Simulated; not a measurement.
**Structure relaxation of Ca₃Pd**

Level of theory: DFT PBE, scalar-relativistic, plane waves, PAW.

The start puts Ca₃Pd on the Cu3Au (L1_2) structure type (Pm-3m, No. 221), with Pd in place of Au, Ca in place of Cu, at a guessed volume.

Input of the last, converged step (default PAW datasets):

```yaml
crystal:
  lattice:
    - [4.8870420897, 0.0, 0.0]
    - [0.0, 4.8870420897, 0.0]
    - [0.0, 0.0, 4.8870420897]
  atoms:
    - { symbol: Ca, position: [0.0, 0.5, 0.5] }
    - { symbol: Ca, position: [0.5, 0.0, 0.5] }
    - { symbol: Ca, position: [0.5, 0.5, 0.0] }
    - { symbol: Pd, position: [0.0, 0.0, 0.0] }
basis:
  ecutwfc: 420
kpoints:
  mp_grid: { grid: [10, 10, 10] }
hamiltonian:
  xc: pbe
scf:
  occupations: { method: gaussian, width: 0.1 }
output:
  forces: true
  stress: true
  eigenvalues: true
relax:
  adjacent_minimum: "off"
  f_tol: 0.01
  max_steps: 80
  cell: { stress_tol: 0.05 }
```

Launched as:

```bash
dft run input.yaml --threads 1 --pin off --max-ram 2560MiB --backend cpu --events-out ev --progress --plain --runs-dir out
```

Time: 20 s on 1 thread of Arm Neoverse V2, with other jobs on the host, peak memory 0.43 GiB.

The program printed at the end:

```
SCF converged after 6 iterations
Free energy (F): -12424.137141 eV
Harris-Foulkes:  -12424.137141 eV  (|F-HF|=3.64e-12)
Internal energy: -12424.119448 eV  (E = F + TS)
E sigma→0 (E₀):  -12424.128294 eV
Entropy (-TS):   -0.017693 eV (-4.423 meV/atom)
Fermi energy:    8.120872 eV
--- Per-component energies (eV) ---
  E_band       = -762.092223
  E_kinetic    = 1346.773576
  E_local      = -5179.527785  (includes V_loc(G=0)·N_el)
  E_nonlocal   = 408.617422
  E_hartree    = 1954.669005
  E_xc         = -578.687268
  E_vxc        = -722.727151  (∫ρ·V_xc dr)
  E_paw        = -6325.845329  (= ΣΔE_a)
  E_vpaw       = -524.566437  (= ΣTr[D̂ρ^β])
  E_aug_tail   = 0.000183  (compensation charges beyond the density's cutoff)
  E_ewald      = -4050.119252
  E_smearing   = -0.017693  (= −TS)
  E_closure    = 0.000000  (closes the sum)
  Σ components = -12424.137141   (vs F -12424.137141, Δ=0.00e0)
--- Forces (eV/Å), atoms counted from 1 ---
  atom   1  Ca     0.00000000     0.00000000     0.00000000
  atom   2  Ca     0.00000000     0.00000000     0.00000000
  atom   3  Ca     0.00000000     0.00000000     0.00000000
  atom   4  Pd     0.00000000     0.00000000     0.00000000
  max |Σ_I F_I| component: 4.29e-29 eV/Å
--- Stress (GPa, compression-positive) ---
        0.000862       0.000000       0.000000
        0.000000       0.000862       0.000000
        0.000000       0.000000       0.000862
  P = ⅓ Tr σ = 0.0009 GPa (0.009 kbar)
--- Relaxed structure (1 steps of the walk, 1 accepted, 1 SCFs on fresh bases) ---
  F+E_penalty+E_count = -12424.13714094 eV   max|allowed force component| = 2.860e-29 eV/Å   (the final SCF, on the basis selected at the relaxed cell)
  cell:  # Å, volume = 116.7181 Å³
    - [4.887042, 0.0, 0.0]
    - [0.0, 4.887042, 0.0]
    - [0.0, 0.0, 4.887042]
  atoms:
    - { symbol: Ca, position: [0.0, 0.5, 0.5] }
    - { symbol: Ca, position: [0.5, 0.0, 0.5] }
    - { symbol: Ca, position: [0.5, 0.5, 0.0] }
    - { symbol: Pd, position: [0.0, 0.0, 0.0] }
```

Total energies depend on the potentials used, so only differences within one code and one set of settings carry meaning.

The result has space group Pm-3m (No. 221). Around Ca lie 4 Pd at 3.46 Å and 8 Ca at 3.46 Å; around Pd lie 12 Ca at 3.46 Å.

Against the elements it lies at -0.17 eV/atom. Energies over the elements count from the elements' standard structures at the same level, with no empirical corrections.

For metals, differences of a few meV/atom aren't resolved.

Symmetry constrained the relaxation, so the result can be a saddle point.